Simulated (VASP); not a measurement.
## Zn2SnN2: relaxation of cell and atoms with PBE

The system is Zn2SnN2.

```
Zn Sn N
1.0
     2.34454    1.35362    4.37991
    -2.34454    1.35362    4.37991
     0.00000   -2.70724    4.37991
Zn Sn N
2 1 2
Direct
  0.91387 0.91387 0.91387
  0.73414 0.73414 0.73414
  0.11224 0.11224 0.11224
  0.49298 0.49298 0.49298
  0.25447 0.25447 0.25447
```

The cell was built by a generator and needn't be a form met in nature.

```
Program                : VASP 6.6.1
Task                   : relaxation of cell and atoms
Functional             : PBE
Potentials or basis    : VASP PAW PBE potentials, release 64 (Zn, Sn_d, N)
Cutoff                 : 520 eV
k mesh                 : 4 × 4 × 4
Occupations            : gaussian, width 0.15 eV
Spin                   : no spin polarisation
Further INCAR settings : PREC = Normal; ALGO = Fast; EDIFF = 0.0001; IBRION = 2; EDIFFG = -0.08; NSW = 24; ISIF = 3
```

```json
{"Relaxed volume": "13.65 Å³/atom", "Relaxed cell": "a = 6.434 Å, b = 6.434 Å, c = 6.434 Å, α = 32.47°, β = 32.47°, γ = 32.47°", "Space group after relaxing (to 0.05 Å)": "R3m (No. 160)", "Energy gained by relaxing": "911.0 meV/atom", "Ionic steps": "23", "Pressure after relaxing": "0.2 GPa", "Largest force after relaxing": "0.055 eV/Å", "Band gap on the k mesh": "none (metal or under the smearing width)"}
```

Forces on the atoms (eV/Å):
```
Zn   0.000  0.000  0.012
Zn   0.000  0.000 -0.037
Sn   0.000  0.000  0.055
N    0.000  0.000 -0.030
N    0.000  0.000  0.000
```

Stress tensor (GPa, compression positive):
```
0.02 0.00 0.00
0.00 0.02 0.00
0.00 0.00 0.45
```

The path:
```csv
step,energy change (eV),largest force (eV/Å),pressure (GPa),volume (Å³)
1,0.0000,3.8323,-0.34,83.40
2,-0.5587,3.2916,-9.28,82.46
3,-0.6285,2.5343,-8.00,82.94
4,-1.5014,2.4921,-3.13,73.69
5,-1.8631,2.8670,7.19,66.24
6,-1.8598,3.6236,14.87,62.78
7,-2.3024,3.7945,16.33,61.65
8,-3.2306,2.6824,29.09,57.78
9,-4.1888,1.0766,12.69,62.79
10,-4.3982,0.6410,-1.89,70.76
11,-4.4638,0.6034,1.60,68.25
12,-4.4648,0.5910,2.36,67.89
13,-4.4937,0.5400,0.89,68.26
14,-4.5116,0.4908,-0.29,68.67
15,-4.5047,0.4153,-1.48,69.47
16,-4.5154,0.4751,-0.98,68.97
17,-4.5283,0.3627,-0.37,68.62
18,-4.5442,0.1954,0.72,67.81
19,-4.5450,0.1750,1.47,67.53
20,-4.5529,0.1934,-0.58,68.29
21,-4.5528,0.1231,0.08,68.24
22,-4.5529,0.1596,-0.04,68.27
23,-4.5551,0.0553,0.16,68.26
```

Final structure:
```
Zn Sn N
1.0
     1.79891    1.03860    6.08956
    -1.79891    1.03860    6.08956
     0.00000   -2.07720    6.08956
Zn Sn N
2 1 2
Cartesian
  0.0000 0.0000 17.0502
  0.0000 0.0000 12.4751
  0.0000 0.0000 2.4660
  0.0000 0.0000 8.9489
  0.0000 0.0000 4.8723
```

Levels at points of the mesh, in eV from the Fermi level:
```
           k point  band 21  band 22  band 23  band 24  band 25  band 26  band 27  band 28
(0.00, 0.00, 0.00)    -2.72    -2.29    -1.01    -1.01     1.77     2.81     5.38     5.38
(0.50, 0.00, 0.00)    -3.22    -2.43    -2.37    -1.22    -0.22     2.38     3.94     5.46
(0.50, 0.50, 0.00)    -3.11    -2.41    -2.21    -0.32     0.24     2.02     3.20     4.66
(0.50, 0.50, 0.50)    -2.72    -1.32    -1.00    -1.00     0.34     2.52     4.78     4.78
```

Run time: 3.8 min on 1 thread of Intel(R) Xeon(R) 6975P-C (Granite Rapids), on a shared host, peak memory 0.2 GiB.

Caveat: the k mesh is coarse (spacing up to 0.40 Å⁻¹), so the values aren't converged; the volume moved by over 15 % at a fixed basis, so the end points are rough; the relaxation stopped at a loose force limit of 0.08 eV/Å, so its end isn't a converged minimum.
